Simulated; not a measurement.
B₄SbAs₃ as one 8-atom ordering (Pmm2) on the zincblende lattice at its r2SCAN geometry, run in a plane-wave code at 2 levels of theory. These are computed values for a non-magnetic cell that may be hypothetical; none is a measurement.

The PBE+SOC input:
```yaml
crystal:
  lattice:
    - [3.466043066, 0.0, 0.0]
    - [0.0, 6.9365148266, 0.0]
    - [0.0, 0.0, 4.902169222]
  atoms:
    - { symbol: As, position: [0.0, 0.2422925161, 0.0001008062] }
    - { symbol: B, position: [0.5, 0.2351671831, 0.7598259154] }
    - { symbol: As, position: [0.5, 0.0, 0.5039068548] }
    - { symbol: B, position: [0.0, 0.0, 0.2597382854] }
    - { symbol: As, position: [0.0, 0.7577074839, 0.0001008062] }
    - { symbol: B, position: [0.5, 0.7648328169, 0.7598259154] }
    - { symbol: Sb, position: [0.5, 0.5, 0.4975545653] }
    - { symbol: B, position: [0.0, 0.5, 0.2189468513] }
kpoints:
  mp_grid: { grid: [8, 4, 6] }
  band_path:
    path:
      - [0.0, 0.0, 0.0]
      - [0.5, 0.0, 0.0]
      - [0.5, 0.5, 0.0]
      - [0.0, 0.5, 0.0]
      - [0.0, 0.0, 0.5]
      - [0.5, 0.0, 0.5]
      - [0.5, 0.5, 0.5]
      - [0.0, 0.5, 0.5]
      - [0.0, 0.0, 0.197917]
    npoints: 1
hamiltonian:
  xc: pbe
scf:
  occupations: { method: fermi_dirac, width: 0.02 }
  n_extra_bands: 12
magnetization:
  noncollinear: true
  spin_orbit: true
output:
  forces: true
  stress: true
  eigenvalues: true
```

Main results, then, where recorded, the levels near the gap in eV from the Fermi energy (columns number the bands from 0), one row a point of the path (Γ, X, S, Y, Z, U, R, T, Γ–Z (0.40)):
```
Crystal: 8 atoms, lattice volume = 117.859 Å³
Symmetry: 4 space group operations + 4 with time reversal
Magnetic group: BNS 25.58 (UNI 156)
```
```
Basis set: ecut = 420 eV, 2297 PW (Γ)
k-points: 60 of 192 (time reversal used)
SCF 1 converged in 9 iterations: F = -21678.449329 eV  dr2 = 2.24e-8
Free energy (F): -21678.449329 eV
Fermi energy:    11.538959 eV
--- Forces (eV/Å), atoms counted from 1 ---
  atom   1  As      0.00000    -0.00430      0.00057
  atom   2  B       0.00000      0.01225      0.01729
  atom   3  As      0.00000      0.00000    -0.03741
  atom   4  B       0.00000      0.00000      0.00356
  atom   5  As      0.00000      0.00430      0.00057
  atom   6  B       0.00000    -0.01225      0.01729
  atom   7  Sb      0.00000      0.00000      0.04051
  atom   8  B       0.00000      0.00000    -0.04239
--- Stress (GPa, compression-positive) ---
        1.758430       0.000000       0.000000
        0.000000       1.914865       0.000000
        0.000000       0.000000       1.922250
  P = ⅓ Tr σ = 1.8652 GPa (18.652 kbar)
```
```tsv
band_62	band_63	band_64	band_65	band_66	band_67	band_68	band_69	band_70	band_71	band_72	band_73	band_74	band_75	band_76	band_77
-2.828	-2.828	-2.231	-2.231	-0.771	-0.771	-0.541	-0.541	-0.408	-0.408	0.576	0.576	0.719	0.719	2.310	2.310
-4.626	-4.626	-4.483	-4.483	-4.196	-4.196	-2.844	-2.844	-2.107	-2.107	0.597	0.597	0.678	0.678	0.832	0.832
-4.842	-4.842	-4.651	-4.651	-4.394	-4.394	-4.125	-4.125	-3.923	-3.923	1.591	1.591	2.078	2.078	2.119	2.119
-3.738	-3.738	-2.850	-2.850	-2.651	-2.651	-1.384	-1.384	-0.621	-0.621	1.006	1.006	1.439	1.439	2.559	2.559
-3.039	-3.039	-2.728	-2.728	-2.341	-2.341	-2.207	-2.207	-1.632	-1.632	0.761	0.761	0.936	0.936	1.470	1.470
-5.524	-5.524	-2.753	-2.753	-2.436	-2.436	-2.318	-2.318	-1.958	-1.958	1.418	1.418	2.096	2.096	3.692	3.692
-4.688	-4.688	-3.713	-3.713	-3.633	-3.633	-3.516	-3.516	-3.297	-3.297	2.878	2.878	2.957	2.957	3.028	3.028
-3.086	-3.086	-3.011	-3.011	-2.841	-2.841	-2.647	-2.647	-1.840	-1.840	1.962	1.962	2.156	2.156	2.228	2.228
-2.791	-2.791	-2.279	-2.279	-1.678	-1.678	-1.358	-1.358	-1.084	-1.084	0.418	0.418	1.327	1.327	2.028	2.028
```

The PBE+SOC gap is indirect, 0.83 eV (Γ to Γ–Z (0.40 of the way from Γ)), below the direct gap of 0.98 eV at Γ.

HSE06. Against the first input these blocks differ (the band path and keys that only write files left aside):
```yaml
kpoints:
  mp_grid: { grid: [4, 2, 4] }
hamiltonian:
  xc: hse06
scf:
  occupations: { method: fixed }
  n_extra_bands: 6
```
(magnetization left out)

```
Basis set: ecut = 420 eV, 2297 PW (Γ)
k-points: 18 of 32 (time reversal used)
SCF 1 stopped early in 4 iterations: F = -21675.421681 eV  dr2 = 6.30e-5
Exchange kernel: α = 0.2500, screened, ω = 0.2079 Å⁻¹, Wigner–Seitz truncation, v(0) = 1025.0278 eV·Å³, q-mesh 4×2×4
SCF 2 stopped early in 7 iterations: F = -21684.062245 eV  dr2 = 7.47e-6
hybrid outer 1: dexx = +2.015e-2 eV, tail = 1.57e-4 eV
SCF 3 converged in 6 iterations: F = -21684.062727 eV  dr2 = 3.38e-9
hybrid outer 2: dexx = +1.177e-6 eV, tail = 4.55e-8 eV, Δε = 2.33e-3 eV, ΔF = 1.20e-3 eV/Å
Free energy (F): -21684.062727 eV
Fermi energy:    10.735022 eV
--- Forces (eV/Å), atoms counted from 1 ---
  atom   1  As      0.00000      0.02196    -0.00144
  atom   2  B       0.00000      0.04545      0.00383
  atom   3  As      0.00000      0.00000      0.00747
  atom   4  B       0.00000      0.00000    -0.01080
  atom   5  As      0.00000    -0.02196    -0.00144
  atom   6  B       0.00000    -0.04545      0.00383
  atom   7  Sb      0.00000      0.00000    -0.00826
  atom   8  B       0.00000      0.00000      0.00682
--- Stress (GPa, compression-positive) ---
       -0.733227       0.000000       0.000000
        0.000000      -0.557008       0.000000
        0.000000       0.000000      -1.985566
  P = ⅓ Tr σ = -1.0919 GPa (-10.919 kbar)
```
```tsv
band_31	band_32	band_33	band_34	band_35	band_36	band_37	band_38
-2.598	-1.954	-0.183	-0.167	0.000	1.632	1.848	3.603
-4.553	-4.398	-4.141	-2.615	-1.818	1.629	1.714	1.929
-4.821	-4.572	-4.283	-3.935	-3.862	2.725	3.255	3.299
-3.597	-2.503	-2.387	-1.023	-0.182	2.141	2.589	3.911
-2.855	-2.485	-1.981	-1.938	-1.331	1.891	2.056	2.725
-5.557	-2.503	-2.128	-2.023	-1.694	2.670	3.393	5.028
-4.620	-3.507	-3.456	-3.349	-3.110	4.143	4.255	4.350
-2.890	-2.732	-2.593	-2.330	-1.537	3.201	3.405	3.486
-2.561	-2.003	-1.224	-0.969	-0.709	1.489	2.486	3.267
```

The HSE06 gap is indirect, 1.49 eV (Γ to Γ–Z (0.40 of the way from Γ)), below the direct gap of 1.63 eV at Γ. With the atoms held, the mean pressure is -1.1 GPa (compression positive). The stress of a hybrid is loosely converged here.

The hybrids run on coarser meshes, which limits their stresses and small splittings of levels.

Totals of different functionals, or with and without spin-orbit coupling, can't be compared.

Only the levels marked +SOC include spin-orbit coupling.

The meshes of the hybrids are coarse, so their gaps aren't converged to the digits shown.

Run times: 5 timed runs behind this (inputs of 8 atoms) needed 29 s to 4.5 min of wall time each (median 1.9 min), on 4 threads of Intel Xeon at 2.5 GHz (Skylake/Cascade Lake). For example: PBE band structure, 29 s; r2SCAN relaxation, 1.9 min; PBE relaxation, 2.2 min; HSE06 single point, 4.5 min. Launch command: `dft run input.yaml --threads 4 --pin off --max-ram 6451MiB --backend cpu --events-out ev --progress --plain --runs-dir out`. The times give a sense of scale, and aren't a controlled comparison. The hosts were shared, so the times are rough. The program was a development build.
